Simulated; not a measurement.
# (12,0) C nanotube: bands under strain

What gap, if any, does the (12,0) C nanotube have, and how does it change under strain?

Method: DFT PBE, plane waves, PAW; relaxation of a wire's period, in the first sound run; inputs show where later runs differ.

### 1. Starting point

The cell holds 48 atoms: 48 C. Its edges and angles: a = 16.195 Å, b = 16.195 Å, c = 4.260 Å, α = 90.0°, β = 90.0°, γ = 90.0°. Vacuum lies along a and b. The structure's axis is c.

### 2. The relaxed wire

Band widths follow the bond lengths, so the wire is relaxed first. The atoms and the third cell vector are free; the box across stays fixed as vacuum. A Fermi-Dirac smearing is set since the result may be a metal. The pressure printed is a third of the stress's trace over the whole box, vacuum included; only the stress along the axis is relaxed.

Input file input.yaml:

```yaml
crystal:
  lattice:
    - [16.195, 0.0, 0.0]
    - [0.0, 16.195, 0.0]
    - [0.0, 0.0, 4.26]
  atoms:
    - { symbol: C, position: [0.20994134, 0.499989021, 0.0] }
    - { symbol: C, position: [0.248800361, 0.645012861, 0.0] }
    - { symbol: C, position: [0.248800361, 0.35496518, 0.0] }
    - { symbol: C, position: [0.35496518, 0.75117768, 0.0] }
    - { symbol: C, position: [0.35496518, 0.248800361, 0.0] }
    - { symbol: C, position: [0.499989021, 0.790036701, 0.0] }
    - { symbol: C, position: [0.499989021, 0.20994134, 0.0] }
    - { symbol: C, position: [0.645012861, 0.75117768, 0.0] }
    - { symbol: C, position: [0.645012861, 0.248800361, 0.0] }
    - { symbol: C, position: [0.75117768, 0.645012861, 0.0] }
    - { symbol: C, position: [0.75117768, 0.35496518, 0.0] }
    - { symbol: C, position: [0.790036701, 0.499989021, 0.0] }
    - { symbol: C, position: [0.20994134, 0.499989021, 0.333333333] }
    - { symbol: C, position: [0.248800361, 0.645012861, 0.333333333] }
    - { symbol: C, position: [0.248800361, 0.35496518, 0.333333333] }
    - { symbol: C, position: [0.35496518, 0.75117768, 0.333333333] }
    - { symbol: C, position: [0.35496518, 0.248800361, 0.333333333] }
    - { symbol: C, position: [0.499989021, 0.790036701, 0.333333333] }
    - { symbol: C, position: [0.499989021, 0.20994134, 0.333333333] }
    - { symbol: C, position: [0.645012861, 0.75117768, 0.333333333] }
    - { symbol: C, position: [0.645012861, 0.248800361, 0.333333333] }
    - { symbol: C, position: [0.75117768, 0.645012861, 0.333333333] }
    - { symbol: C, position: [0.75117768, 0.35496518, 0.333333333] }
    - { symbol: C, position: [0.790036701, 0.499989021, 0.333333333] }
    - { symbol: C, position: [0.219824475, 0.575058884, 0.5] }
    - { symbol: C, position: [0.219824475, 0.424919157, 0.5] }
    - { symbol: C, position: [0.294894339, 0.705083703, 0.5] }
    - { symbol: C, position: [0.294894339, 0.294894339, 0.5] }
    - { symbol: C, position: [0.424919157, 0.780153566, 0.5] }
    - { symbol: C, position: [0.424919157, 0.219824475, 0.5] }
    - { symbol: C, position: [0.575058884, 0.780153566, 0.5] }
    - { symbol: C, position: [0.575058884, 0.219824475, 0.5] }
    - { symbol: C, position: [0.705083703, 0.705083703, 0.5] }
    - { symbol: C, position: [0.705083703, 0.294894339, 0.5] }
    - { symbol: C, position: [0.780153566, 0.575058884, 0.5] }
    - { symbol: C, position: [0.780153566, 0.424919157, 0.5] }
    - { symbol: C, position: [0.219824475, 0.575058884, 0.833333333] }
    - { symbol: C, position: [0.219824475, 0.424919157, 0.833333333] }
    - { symbol: C, position: [0.294894339, 0.705083703, 0.833333333] }
    - { symbol: C, position: [0.294894339, 0.294894339, 0.833333333] }
    - { symbol: C, position: [0.424919157, 0.780153566, 0.833333333] }
    - { symbol: C, position: [0.424919157, 0.219824475, 0.833333333] }
    - { symbol: C, position: [0.575058884, 0.780153566, 0.833333333] }
    - { symbol: C, position: [0.575058884, 0.219824475, 0.833333333] }
    - { symbol: C, position: [0.705083703, 0.705083703, 0.833333333] }
    - { symbol: C, position: [0.705083703, 0.294894339, 0.833333333] }
    - { symbol: C, position: [0.780153566, 0.575058884, 0.833333333] }
    - { symbol: C, position: [0.780153566, 0.424919157, 0.833333333] }
kpoints:
  mp_grid: { grid: [1, 1, 19] }
scf:
  occupations: { method: fermi_dirac, width: 0.05 }
hamiltonian:
  xc: pbe
relax:
  cell: { fix: [a, b, alpha, beta, gamma] }
  max_steps: 45
  f_tol: 0.03
```

The run is started by

```
$ dft run input.yaml --threads 4 --pin off --max-ram 16384MiB --backend cpu --events-out ev --progress --plain --runs-dir out
```

Numbers of over 12 decimals in the logs are rounded to 6 here.

Log:

```text
Engine: dft, aarch64-unknown-linux-gnu
Pseudopotentials: kind: paw
Pseudopotential: C, paw, valence charge 4, recommended cutoff 420 eV (normal), C.paw
Functional definition: PBE
  parameter kappa = 0.804
  parameter beta = 0.066725
  exchange = pbe_x(kappa = kappa, mu = beta*pi^2/3)
  correlation = pbe_c(beta = beta)
Crystal: 48 atoms, lattice volume = 1117.304 Å³
Basis set: ecut = 420 eV, 21791 PW (Γ), exchange–correlation on 240×240×60 points (8 copies of the dense FFT grid, shifted against one another)
Bands: 144, of which v1, the nominal top of the filled ones, is band 96 counted from 1 (95 counted from 0)
Symmetry: 16 space group operations
Space group: P4/mmm (ITA 123), of the structure as read, at distance tolerance 1.0e-4 Å
k-points: 10 of 19
Non-local potential: C, projectors of the file, l = 0: 2, l = 1: 2, l = 2: 1
PAW form: soft (Blöchl's): semilocal exchange-correlation on the pseudo side does not see the compensation charge
PAW one-centre angular grid: C, 110 points (default); XC on 64 Gauss nodes
Initial density: superposition of atomic densities (neutral atoms: chi_scale 0, normalization atom), corrected by the library's trained network
Initial wavefunctions: pseudopotential atomic-orbital guess
Functional: x = pbe(κ = 0.804, μ = 0.219515), c = pbe(β = 0.066725)
SCF iter   1: F=—  HF=-12040.837559 eV  |F-HF|=—  |Δ(HF+E_count)|=         —  Δρ=2.61e-3  dr2=1.22e-1  ethr=1.77e-3  ⟨swp⟩=13.2  Hψ=9406  notcnv=0  defer=232
preconditioner: auto → LDOS  [metal: Δε(μ)=0.054 eV  Ē_g=14.378 eV  σ=0.050 eV  W_gap=0.26  n_scr=178 (ndim 8)  ℏωp=15.4 eV  f_vac=0.589  D(μ)=1.95/eV (n_scr^D=8)  β→1.0]
SCF iter   2: F=—  HF=-12040.911106 eV  |F-HF|=—  |Δ(HF+E_count)|=   7.35e-2  Δρ=2.01e-3  dr2=2.27e-1  ethr=6.36e-5  ⟨swp⟩=3.8  Hψ=3259  notcnv=0  defer=385
SCF iter   3: F=—  HF=-12040.848619 eV  |F-HF|=—  |Δ(HF+E_count)|=   6.25e-2  Δρ=3.77e-4  dr2=6.31e-3  ethr=6.36e-5  ⟨swp⟩=2.5  Hψ=1848  notcnv=0  defer=385
SCF iter   4: F=—  HF=-12040.846623 eV  |F-HF|=—  |Δ(HF+E_count)|=   2.00e-3  Δρ=3.16e-5  dr2=4.38e-5  ethr=3.29e-6  ⟨swp⟩=2.0  Hψ=1758  notcnv=0  defer=385
SCF iter   5: F=—  HF=-12040.846463 eV  |F-HF|=—  |Δ(HF+E_count)|=   1.60e-4  Δρ=7.83e-6  dr2=2.14e-6  ethr=2.28e-8  ⟨swp⟩=2.0  Hψ=2147  notcnv=0  defer=385
SCF iter   6: F=-12040.846463 eV  HF=-12040.846463 eV  |F-HF|=5.91e-8  |Δ(HF+E_count)|=   2.39e-7  Δρ=2.40e-6  dr2=9.45e-8  ethr=5.21e-11  ⟨swp⟩=3.8  Hψ=5218  notcnv=0
SCF 1 converged in 6 iterations: F = -12040.846463 eV  dr2 = 9.45e-8
  greatest PAW one-centre occupation: 0.675 electrons in one spin orbital (limit 2), on the C atom at site 18 (counted from 0), in its partial waves of l = 0
relax step   1: F+E_penalty+E_count = -12040.84646288 eV  Δ(F+E_penalty+E_count) = +0.000e0 eV  max|allowed force component| = 1.500e-1 eV/Å  Δτ_max = 0.0000 Å  P = +1.770 GPa  Ω = 1117.304 Å³  fix = [a, b, alpha, beta, gamma]  reactions: a +1.805, b +1.805 GPa  (6 SCF iters, dr2 threshold 1.00e-7 eV, accepted)
Crystal: 48 atoms, lattice volume = 1119.317 Å³
Basis set: ecut = 420 eV, 21831 PW (Γ), exchange–correlation on 240×240×60 points (8 copies of the dense FFT grid, shifted against one another)
Initial density: handed on by an earlier stage of this run
Initial wavefunctions: those handed on with the density
iter 1 solved again at ethr=2.14e-4 eV; its pass at ethr=3.10e-3 eV (dr2=4.11e-1 eV) is discarded
SCF iter   1: F=—  HF=-12041.074051 eV  |F-HF|=—  |Δ(HF+E_count)|=         —  Δρ=6.48e-3  dr2=4.06e-1  ethr=2.14e-4  ⟨swp⟩=7.3  Hψ=6578  notcnv=0  defer=5
preconditioner: auto → LDOS  [metal: Δε(μ)=0.005 eV  Ē_g=14.200 eV  σ=0.050 eV  W_gap=0.02  n_scr=178 (ndim 8)  ℏωp=15.4 eV  f_vac=0.588  D(μ)=2.11/eV (n_scr^D=8)  β→1.0]
SCF iter   2: F=—  HF=-12041.160496 eV  |F-HF|=—  |Δ(HF+E_count)|=   8.64e-2  Δρ=4.15e-3  dr2=7.08e-1  ethr=2.11e-4  ⟨swp⟩=4.0  Hψ=4742  notcnv=0  defer=293
SCF iter   3: F=—  HF=-12040.955229 eV  |F-HF|=—  |Δ(HF+E_count)|=   2.05e-1  Δρ=4.37e-4  dr2=5.17e-4  ethr=2.11e-4  ⟨swp⟩=3.1  Hψ=2001  notcnv=0  defer=293
SCF iter   4: F=—  HF=-12040.954753 eV  |F-HF|=—  |Δ(HF+E_count)|=   4.76e-4  Δρ=8.01e-5  dr2=2.59e-5  ethr=2.70e-7  ⟨swp⟩=2.9  Hψ=2447  notcnv=0  defer=306
SCF iter   5: F=-12040.954772 eV  HF=-12040.954773 eV  |F-HF|=5.64e-7  |Δ(HF+E_count)|=   2.05e-5  Δρ=8.79e-6  dr2=1.08e-6  ethr=2.50e-9  ⟨swp⟩=4.9  Hψ=4761  notcnv=0
SCF 2 converged in 5 iterations: F = -12040.954772 eV  dr2 = 1.08e-6
  greatest PAW one-centre occupation: 0.672 electrons in one spin orbital (limit 2), on the C atom at site 20 (counted from 0), in its partial waves of l = 0
relax step   2: F+E_penalty+E_count = -12040.95477247 eV  Δ(F+E_penalty+E_count) = -1.083e-1 eV  max|allowed force component| = 1.193e-1 eV/Å  Δτ_max = 0.0274 Å  P = +0.562 GPa  Ω = 1119.317 Å³  energy of the carried Pulay correction = -2.616e-3 eV  fix = [a, b, alpha, beta, gamma]  reactions: a +0.586, b +0.586 GPa  (5 SCF iters, dr2 threshold 4.80e-6 eV, accepted)
Crystal: 48 atoms, lattice volume = 1120.396 Å³
Basis set: ecut = 420 eV, 21847 PW (Γ), exchange–correlation on 240×240×60 points (8 copies of the dense FFT grid, shifted against one another)
iter 1 solved again at ethr=4.10e-5 eV; its pass at ethr=3.10e-3 eV (dr2=7.87e-2 eV) is discarded
SCF iter   1: F=—  HF=-12040.994136 eV  |F-HF|=—  |Δ(HF+E_count)|=         —  Δρ=2.94e-3  dr2=8.36e-2  ethr=4.10e-5  ⟨swp⟩=4.5  Hψ=5514  notcnv=0  defer=2
preconditioner: auto → LDOS  [metal: Δε(μ)=0.029 eV  Ē_g=14.194 eV  σ=0.050 eV  W_gap=0.14  n_scr=178 (ndim 8)  ℏωp=15.4 eV  f_vac=0.587  D(μ)=2.06/eV (n_scr^D=8)  β→1.0]
SCF iter   2: F=—  HF=-12041.010737 eV  |F-HF|=—  |Δ(HF+E_count)|=   1.66e-2  Δρ=1.87e-3  dr2=1.44e-1  ethr=4.10e-5  ⟨swp⟩=4.8  Hψ=4149  notcnv=0  defer=28
SCF iter   3: F=—  HF=-12040.969085 eV  |F-HF|=—  |Δ(HF+E_count)|=   4.17e-2  Δρ=2.14e-4  dr2=1.75e-4  ethr=4.10e-5  ⟨swp⟩=2.8  Hψ=2385  notcnv=0  defer=64
SCF iter   4: F=—  HF=-12040.968936 eV  |F-HF|=—  |Δ(HF+E_count)|=   1.49e-4  Δρ=4.07e-5  dr2=4.53e-6  ethr=9.13e-8  ⟨swp⟩=2.5  Hψ=2528  notcnv=0  defer=84
SCF iter   5: F=-12040.968942 eV  HF=-12040.968942 eV  |F-HF|=4.93e-8  |Δ(HF+E_count)|=   5.34e-6  Δρ=3.45e-6  dr2=5.52e-8  ethr=4.63e-10  ⟨swp⟩=4.7  Hψ=4651  notcnv=0
SCF 3 converged in 5 iterations: F = -12040.968942 eV  dr2 = 5.52e-8
  greatest PAW one-centre occupation: 0.671 electrons in one spin orbital (limit 2), on the C atom at site 15 (counted from 0), in its partial waves of l = 0
[...]
basis re-selected at this cell: Δ(F+E_penalty+E_count) = -3.653e-3 eV, ΔP = +0.006 GPa vs the last step (what re-selecting the basis moved, of the pressure what is left beyond the Pulay correction that the steps carried, after the strain that the cell walked since its last selection, with what the two solves' SCF thresholds leave and, on support functions, any second-order correction that the steps lacked; it is no m [...]
SCF converged after 6 iterations
Free energy (F): -12040.973302 eV
Harris-Foulkes:  -12040.973302 eV  (|F-HF|=6.18e-11)
Internal energy: -12040.959110 eV  (E = F + TS)
E sigma→0 (E₀):  -12040.966206 eV
Entropy (-TS):   -0.014192 eV (-0.296 meV/atom)
Fermi energy:    0.047968 eV
--- Per-component energies (eV) ---
  E_band       = -1759.088419
  E_kinetic    = 4355.818823
  E_local      = -37883.647406  (includes V_loc(G=0)·N_el)
  E_nonlocal   = 1308.847246
  E_hartree    = 16816.545213
  E_xc         = -2300.388828
  E_vxc        = -2847.627578  (∫ρ·V_xc dr)
  E_paw        = -4767.702871  (= ΣΔE_a)
  E_vpaw       = -325.570832  (= ΣTr[D̂ρ^β])
  E_aug_tail   = 0.000354  (compensation charges beyond the density's cutoff)
  E_ewald      = 10429.568359
  E_smearing   = -0.014192  (= −TS)
  E_closure    = -0.000000  (closes the sum)
  Σ components = -12040.973302   (vs F -12040.973302, Δ=0.00e0)
--- Forces (eV/Å), atoms counted from 1 ---
  atom   1  C     -0.00009777    -0.00000000    -0.00114448
  atom   2  C     -0.00009373    -0.00000034    -0.00131376
  atom   3  C     -0.00009373     0.00000034    -0.00131376
  atom   4  C      0.00000034     0.00009373    -0.00131376
  atom   5  C      0.00000034    -0.00009373    -0.00131376
  atom   6  C      0.00000000     0.00009777    -0.00114448
  atom   7  C      0.00000000    -0.00009777    -0.00114448
  atom   8  C     -0.00000034     0.00009373    -0.00131376
  atom   9  C     -0.00000034    -0.00009373    -0.00131376
  atom  10  C      0.00009373    -0.00000034    -0.00131376
  atom  11  C      0.00009373     0.00000034    -0.00131376
  atom  12  C      0.00009777     0.00000000    -0.00114448
  atom  13  C     -0.00009777    -0.00000000     0.00114448
  atom  14  C     -0.00009373    -0.00000034     0.00131376
  atom  15  C     -0.00009373     0.00000034     0.00131376
  atom  16  C      0.00000034     0.00009373     0.00131376
  atom  17  C      0.00000034    -0.00009373     0.00131376
  atom  18  C     -0.00000000     0.00009777     0.00114448
  atom  19  C     -0.00000000    -0.00009777     0.00114448
  atom  20  C     -0.00000034     0.00009373     0.00131376
  atom  21  C     -0.00000034    -0.00009373     0.00131376
  atom  22  C      0.00009373    -0.00000034     0.00131376
  atom  23  C      0.00009373     0.00000034     0.00131376
  atom  24  C      0.00009777    -0.00000000     0.00114448
  atom  25  C     -0.00008398     0.00003594    -0.00128974
  atom  26  C     -0.00008398    -0.00003594    -0.00128974
  atom  27  C     -0.00006712     0.00006712    -0.00135498
  atom  28  C     -0.00006712    -0.00006712    -0.00135498
  atom  29  C     -0.00003594     0.00008398    -0.00128974
  atom  30  C     -0.00003594    -0.00008398    -0.00128974
  atom  31  C      0.00003594     0.00008398    -0.00128974
  atom  32  C      0.00003594    -0.00008398    -0.00128974
  atom  33  C      0.00006712     0.00006712    -0.00135498
  atom  34  C      0.00006712    -0.00006712    -0.00135498
  atom  35  C      0.00008398     0.00003594    -0.00128974
  atom  36  C      0.00008398    -0.00003594    -0.00128974
  atom  37  C     -0.00008398     0.00003594     0.00128974
  atom  38  C     -0.00008398    -0.00003594     0.00128974
  atom  39  C     -0.00006712     0.00006712     0.00135498
  atom  40  C     -0.00006712    -0.00006712     0.00135498
  atom  41  C     -0.00003594     0.00008398     0.00128974
  atom  42  C     -0.00003594    -0.00008398     0.00128974
  atom  43  C      0.00003594     0.00008398     0.00128974
  atom  44  C      0.00003594    -0.00008398     0.00128974
  atom  45  C      0.00006712     0.00006712     0.00135498
  atom  46  C      0.00006712    -0.00006712     0.00135498
  atom  47  C      0.00008398     0.00003594     0.00128974
  atom  48  C      0.00008398    -0.00003594     0.00128974
  max |Σ_I F_I| component: 1.30e-18 eV/Å
--- Stress (GPa, compression-positive) ---
        0.000634       0.000000      -0.000000
        0.000000       0.000634      -0.000000
       -0.000000      -0.000000      -0.005345
  P = ⅓ Tr σ = -0.0014 GPa (-0.014 kbar)
--- Relaxed structure (4 steps of the walk, 4 accepted, 1 SCFs on fresh bases) ---
  F+E_penalty+E_count = -12040.97330210 eV   max|allowed force component| = 1.355e-3 eV/Å   (the final SCF, on the basis selected at the relaxed cell)
  cell:  # Å, volume = 1120.3287 Å³
    - [16.195, 0.0, 0.0]
    - [0.0, 16.195, 0.0]
    - [0.0, 0.0, 4.271531]
  atoms:
    - { symbol: C, position: [0.207444, 0.499989, 0.000250365] }
    - { symbol: C, position: [0.246645, 0.646256, 0.000247584] }
    - { symbol: C, position: [0.246645, 0.353722, 0.000247584] }
    - { symbol: C, position: [0.353722, 0.753333, 0.000247584] }
    - { symbol: C, position: [0.353722, 0.246645, 0.000247584] }
    - { symbol: C, position: [0.499989, 0.792534, 0.000250365] }
    - { symbol: C, position: [0.499989, 0.207444, 0.000250365] }
    - { symbol: C, position: [0.646256, 0.753333, 0.000247584] }
    - { symbol: C, position: [0.646256, 0.246645, 0.000247584] }
    - { symbol: C, position: [0.753333, 0.646256, 0.000247584] }
    - { symbol: C, position: [0.753333, 0.353722, 0.000247584] }
    - { symbol: C, position: [0.792534, 0.499989, 0.000250365] }
    - { symbol: C, position: [0.207444, 0.499989, 0.333083] }
    - { symbol: C, position: [0.246645, 0.646256, 0.333086] }
    - { symbol: C, position: [0.246645, 0.353722, 0.333086] }
    - { symbol: C, position: [0.353722, 0.753333, 0.333086] }
    - { symbol: C, position: [0.353722, 0.246645, 0.333086] }
    - { symbol: C, position: [0.499989, 0.792534, 0.333083] }
    - { symbol: C, position: [0.499989, 0.207444, 0.333083] }
    - { symbol: C, position: [0.646256, 0.753333, 0.333086] }
    - { symbol: C, position: [0.646256, 0.246645, 0.333086] }
    - { symbol: C, position: [0.753333, 0.646256, 0.333086] }
    - { symbol: C, position: [0.753333, 0.353722, 0.333086] }
    - { symbol: C, position: [0.792534, 0.499989, 0.333083] }
    - { symbol: C, position: [0.217416, 0.575704, 0.500248] }
    - { symbol: C, position: [0.217416, 0.424274, 0.500248] }
    - { symbol: C, position: [0.293135, 0.706843, 0.500250] }
    - { symbol: C, position: [0.293135, 0.293135, 0.500250] }
    - { symbol: C, position: [0.424274, 0.782562, 0.500248] }
    - { symbol: C, position: [0.424274, 0.217416, 0.500248] }
    - { symbol: C, position: [0.575704, 0.782562, 0.500248] }
    - { symbol: C, position: [0.575704, 0.217416, 0.500248] }
    - { symbol: C, position: [0.706843, 0.706843, 0.500250] }
    - { symbol: C, position: [0.706843, 0.293135, 0.500250] }
    - { symbol: C, position: [0.782562, 0.575704, 0.500248] }
    - { symbol: C, position: [0.782562, 0.424274, 0.500248] }
    - { symbol: C, position: [0.217416, 0.575704, 0.833086] }
    - { symbol: C, position: [0.217416, 0.424274, 0.833086] }
    - { symbol: C, position: [0.293135, 0.706843, 0.833083] }
    - { symbol: C, position: [0.293135, 0.293135, 0.833083] }
    - { symbol: C, position: [0.424274, 0.782562, 0.833086] }
    - { symbol: C, position: [0.424274, 0.217416, 0.833086] }
    - { symbol: C, position: [0.575704, 0.782562, 0.833086] }
    - { symbol: C, position: [0.575704, 0.217416, 0.833086] }
    - { symbol: C, position: [0.706843, 0.706843, 0.833083] }
    - { symbol: C, position: [0.706843, 0.293135, 0.833083] }
    - { symbol: C, position: [0.782562, 0.575704, 0.833086] }
    - { symbol: C, position: [0.782562, 0.424274, 0.833086] }
```

Run time: 3.4 min. Hardware: 4 threads of Arm Neoverse V1, shared host; peak memory 4.3 GiB; 13 min of CPU time.

The steps of the relaxation:

| step | energy less that of the first step (eV) | largest force component (eV/Å) | pressure (GPa) | volume (Å³) |
| --- | --- | --- | --- | --- |
| 1 | 0.0000 | 0.1500 | 1.77 | 1117.30 |
| 2 | -0.1083 | 0.1193 | 0.56 | 1119.32 |
| 3 | -0.1225 | 0.0497 | 0.00 | 1120.40 |
| 4 | -0.1232 | 0.0012 | -0.01 | 1120.33 |
| 5* | -0.1268 | 0.0014 | 0.00 | 1120.33 |

Relaxation steps marked * repeat the geometry before them on a plane-wave basis chosen anew for their cell, so energy and pressure can jump there.

The run keeps the 16 symmetry operations that it works with, so distortions that break them were not tested.

| cell as run | before | after | change |
| --- | --- | --- | --- |
| c (Å) | 4.260 | 4.272 | +0.3 % |

The atoms that moved most (Å, along periodic axes as changes of fractional coordinates times the final cell, across vacuum about the mean position):

| atom | dx | dy | dz | length |
| --- | --- | --- | --- | --- |
| C24 | 0.040 | 0.000 | -0.001 | 0.040 |
| C18 | 0.000 | 0.040 | -0.001 | 0.040 |
| C6 | 0.000 | 0.040 | 0.001 | 0.040 |
| C12 | 0.040 | 0.000 | 0.001 | 0.040 |
| C13 | -0.040 | 0.000 | -0.001 | 0.040 |
| C19 | 0.000 | -0.040 | -0.001 | 0.040 |
| C7 | 0.000 | -0.040 | 0.001 | 0.040 |
| C1 | -0.040 | 0.000 | 0.001 | 0.040 |

This step gave:

```
energy at zero smearing    : -12040.9662 eV
cell length along the wire : 4.272 Å
```

The cell's length comes to 4.272 Å with spin left out.

[end of part 1 of 3]

[Logs are printed without paths, hosts, clocks, repeated set-up lines and the standing remarks that a program may print on its own settings, such as how far it seeks lower states.]

[Hosts, paths, dates, database ids (printed as entryN), source tags and the programs' standing remarks are cut or masked in the printed files.]
